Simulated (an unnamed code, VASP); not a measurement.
Cu in VASP and in the unnamed code

```xyz
2
Lattice="3.0184 0.0000 0.0000 -1.5092 2.6140 0.0000 0.0000 0.0000 4.9021" Properties=species:S:1:pos:R:3 pbc="T T T"
Cu    0.0000    1.7427    1.2255
Cu    1.5092    0.8713    3.6766
```

The cell was built by a generator and needn't be a form met in nature.

Alike in both runs: task relaxation of cell and atoms; functional PBE; k mesh 13 × 13 × 7; occupations gaussian, width 0.1639 eV; no spin polarisation.

|  | VASP | unnamed code |
| --- | --- | --- |
| version | VASP 6.6.1 | unnamed code |
| potentials or method | VASP PAW PBE potentials, release 64 (Cu) | PAW plane waves |
| plane-wave cutoff (eV) | 600 | 420 |
| valence electrons in the cell | 22 | 38 |

|  | VASP | unnamed code | unnamed code less VASP |
| --- | --- | --- | --- |
| relaxed volume (Å³/atom) | 12.02 | 11.96 | -0.064 |
| relaxed cell length with the largest relative difference (Å) | 2.562 | 2.557 | -0.0050 |
| energy change over the relaxation (meV/atom) | -728 | -748 | -20.0 |

The two sets of potentials don't hold the same shells in valence. The unnamed code warned: «structure_snapped_to_symmetry».

Caveats: the volume moved by over 15 %.
